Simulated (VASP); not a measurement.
Set up this calculation in VASP 6.6.1, as the native input.

| Property | Result |
| --- | --- |
| Task | relaxation of the atoms |
| Functional | LDA |
| Potentials or basis | VASP PAW LDA potentials, release 64 (N) |
| Cutoff | 520 eV |
| k mesh | 1 × 1 × 1 |
| Occupations | fermi-dirac, width 0.05 eV |
| Spin | no spin polarisation |
| Further INCAR settings | ALGO = Normal; EDIFF = 1e-06; IBRION = 2; EDIFFG = -0.01; NSW = 60 |

The structure of N2 lies in POSCAR:

```
N
1.0
    8.0000000000      0.0000000000      0.0000000000
    0.0000000000      8.1000000000      0.0000000000
    0.0000000000      0.0000000000      8.2000000000
N
2
Direct
    0.5000000000      0.5000000000      0.4330000000
    0.5000000000      0.5000000000      0.5670000000
```

One way to write it, as run:

INCAR

```
PREC = Accurate
ENCUT = 520
EDIFF = 1E-6
ISMEAR = -1
SIGMA = 0.05
LREAL = F
LASPH = T
NELM = 80
ALGO = Normal
ISIF = 2
LWAVE = F
LCHARG = F
IBRION = 2
NSW = 60
EDIFFG = -0.01
```

KPOINTS

```
regular mesh
0
Gamma
  1 1 1
```

Potentials or basis: VASP PAW LDA potentials, release 64 (N).

Run with:

```sh
$ cat potpaw_LDA.64/N/POTCAR > POTCAR
$ mpirun -np 1 vasp_std > vasp.out
```

It gave:

```json
{
  "Energy gained by relaxing": "0.7 meV/atom",
  "Ionic steps": "3",
  "Largest force after relaxing": "0.007 eV/Å",
  "Gap between the frontier levels": "8.09 eV"
}
```

Caveat: the standard files for N, O and F lose accuracy on very short bonds.

Wall time 21 s on 1 thread of Intel(R) Xeon(R) Platinum 8488C (Sapphire Rapids) (shared host), peak memory 0.36 GiB.
